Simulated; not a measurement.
LuGe₂Pd₂, settings compared

The input file (plane waves):

```yaml
crystal:
  lattice:
    - [0.0, 4.124431, 0.0]
    - [4.124431, 0.0, 0.0]
    - [2.062215, 2.062215, -5.00482]
  atoms:
    - { symbol: Ge, position: [0.37, 0.37, 0.26] }
    - { symbol: Ge, position: [0.63, 0.63, 0.74] }
    - { symbol: Lu, position: [0.0, 0.0, 0.0] }
    - { symbol: Pd, position: [0.75, 0.25, 0.5] }
    - { symbol: Pd, position: [0.25, 0.75, 0.5] }
  symmetry: { tolerance: 0.0003 }
kpoints:
  mp_grid: { grid: [5, 5, 5], shift: [0, 0, 0] }
magnetization:
  spin_polarized: false
scf:
  occupations: { method: cold, width: 0.012 }
hamiltonian:
  pseudopotentials: { kind: paw }
  xc: pbe
basis:
  ecutwfc: 420
output:
  forces: true
  stress: true
  eigenvalues: true
```

Run with:

```bash
dft run input.yaml --threads 1 --pin off --max-ram 2560MiB --backend cpu --events-out ev --progress --plain --runs-dir out
```

Origin of the cell: a known structure type with other elements, at an estimated volume, so it need not be a known compound.

Output of this run (shortened):

```
Pseudopotentials: kind: paw
Pseudopotential: Ge, paw, valence charge 14, recommended cutoff 420 eV (normal), Ge.paw
Pseudopotential: Lu, paw, valence charge 25, recommended cutoff 420 eV (normal), Lu.paw
Pseudopotential: Pd, paw, valence charge 18, recommended cutoff 420 eV (normal), Pd.paw
Functional definition: PBE
  exchange = pbe_x(kappa = kappa, mu = beta*pi^2/3)
  correlation = pbe_c(beta = beta)
Crystal: 5 atoms, lattice volume = 85.137 Å³
Basis set: ecut = 420 eV, 1677 PW (Γ), exchange–correlation on 60×60×80 points (8 copies of the dense FFT grid, shifted against one another)
Bands: 54, of which v1, the nominal top of the filled ones, is band 45 counted from 1 (44 counted from 0)
Symmetry: 16 space group operations
Space group: I4/mmm (ITA 139), of the structure as read, at distance tolerance 1.3e-3 Å
[… 7 lines left out …]
Initial density: superposition of atomic densities (neutral atoms: chi_scale 0, normalization atom), corrected by the library's trained network
Functional: x = pbe(κ = 0.804, μ = 0.219515), c = pbe(β = 0.066725)
SCF iter   1: F=—  HF=-37271.037709 eV  Δρ=3.30e-3  dr2=8.14e-3
SCF iter   2: F=—  HF=-37271.031933 eV  S|Δr|=    0.00e0  Δρ=1.80e-3  dr2=2.65e-3  defer=49
SCF iter   3: F=—  HF=-37271.031483 eV  S|Δr|=    0.00e0  Δρ=2.93e-4  dr2=7.56e-5  defer=31
SCF iter   4: F=—  HF=-37271.031476 eV  S|Δr|=    0.00e0  Δρ=2.14e-4  dr2=3.14e-5  defer=31
SCF iter   5: F=—  HF=-37271.031432 eV  S|Δr|=    0.00e0  Δρ=6.32e-5  dr2=2.44e-6  defer=31
SCF iter   6: F=—  HF=-37271.031432 eV  S|Δr|=    0.00e0  Δρ=2.10e-5  dr2=2.88e-7  defer=31
SCF iter   7: F=-37271.031432 eV  HF=-37271.031432 eV  S|Δr|=    0.00e0  Δρ=7.47e-6  dr2=3.71e-8
SCF 1 converged in 7 iterations: F = -37271.031432 eV  dr2 = 3.71e-8
SCF converged after 7 iterations
Stability not checked: this state was not tested for a lower state beside it, because cold or Methfessel-Paxton smearing, or corrected tetrahedra, fill the levels in a way that the test cannot read (fill_not_monotonic; […]
Free energy (F): -37271.031432 eV
Harris-Foulkes:  -37271.031432 eV  (|F-HF|=5.99e-8)
Internal energy: -37271.031572 eV  (E = F + TS)
E sigma→0 (E₀):  -37271.031479 eV
Entropy (-TS):   0.000140 eV (0.028 meV/atom)
Fermi energy:    17.168976 eV
--- Per-component energies (eV) ---
  E_band       = -402.457862
  E_kinetic    = 1679.946963
  E_local      = -14362.987443  (includes V_loc(G=0)·N_el)
  E_nonlocal   = 1847.557393
  E_hartree    = 6093.245967
  E_xc         = -713.073318
  E_vxc        = -819.628050  (∫ρ·V_xc dr)
  E_paw        = -18915.770476  (= ΣΔE_a)
  E_vpaw       = -933.832591  (= ΣTr[D̂ρ^β])
  E_aug_tail   = 0.001059  (compensation charges beyond the density's cutoff)
  E_ewald      = -12899.951718
  E_smearing   = 0.000140  (= −TS)
  Σ components = -37271.031432   (vs F -37271.031432, Δ=0.00e0)
--- Forces (eV/Å), atoms counted from 1 ---
  atom   1  Ge     0.000000     0.000000     2.680908
  atom   2  Ge    -0.000000    -0.000000    -2.680908
  atom   3  Lu     0.000000     0.000000     0.000000
  atom   4  Pd     0.000000    -0.000000    -0.000000
  atom   5  Pd    -0.000000     0.000000     0.000000
  max |Σ_I F_I| component: 6.94e-17 eV/Å
--- Stress (GPa, compression-positive) ---
       16.874189      -0.000000      -0.000000
       -0.000000      16.874189      -0.000000
       -0.000000      -0.000000       7.969088
  P = ⅓ Tr σ = 13.9058 GPa (139.058 kbar)
```

The same input was run again with these changes:

1. `hamiltonian.hubbard` default → { sites: [{ species: Pd, l: d, u_eff: 1.0 }], double_counting: fll }; `scf.occupations.method` cold → methfessel_paxton; `scf.occupations.width` 0.012 → 0.15; `basis.ecutwfc` 420 → "25.7 Ry"
2. `scf.occupations.width` 0.012 → default; `scf.occupations.method` cold → tetrahedron
3. `scf.occupations.method` cold → methfessel_paxton; `scf.occupations.width` 0.012 → 0.15; `scf.eigensolver.kind` default → davidson; `scf.convergence.dr2_threshold` default → 1.0e-05
4. `scf.n_extra_bands` default → 4; `scf.mixing.algorithm` default → msr1; `scf.mixing.beta` default → 0.9; `scf.mixing.ndim` default → 4; `basis.ecutrho_ratio` default → 9

| run | end | SCF iterations | P (GPa) | max force component (eV/Å) | gap on mesh (eV) | moment (μB) | ΔE(σ→0) (meV/atom) |
| --- | --- | --- | --- | --- | --- | --- | --- |
| base | converged | 7 | 13.91 | 2.681 | none | – | 0 |
| 1 | converged | 12 | 14.18 | 2.718 | none | – | – |
| 2 | converged | 8 | 13.94 | 2.779 | none | – | 0.21 |
| 3 | converged | 6 | 13.95 | 2.695 | none | – | -0.02 |
| 4 | converged | 8 | 13.91 | 2.681 | none | – | 0.00 |

Energies are compared only where functional, datasets, charge and starting cell are the same.

Not properties of the system: run 1 (too coarse or loose: `basis.ecutwfc` = "25.7 Ry").

Caveats of the base run: no moments, though an odd count or open d shells may carry them; no spin-orbit coupling, though heavy elements are present; the k mesh is coarse if the cell is a metal.

Run 1: the cutoff lies below the datasets' advice.
Run 2: forces and stress under tetrahedra may miss the slope of the energy.
Run 3: the SCF threshold is loose for forces.

The base run took 2.8 s of wall time on 1 CPU thread(s) of a shared host, from the program's own first density.
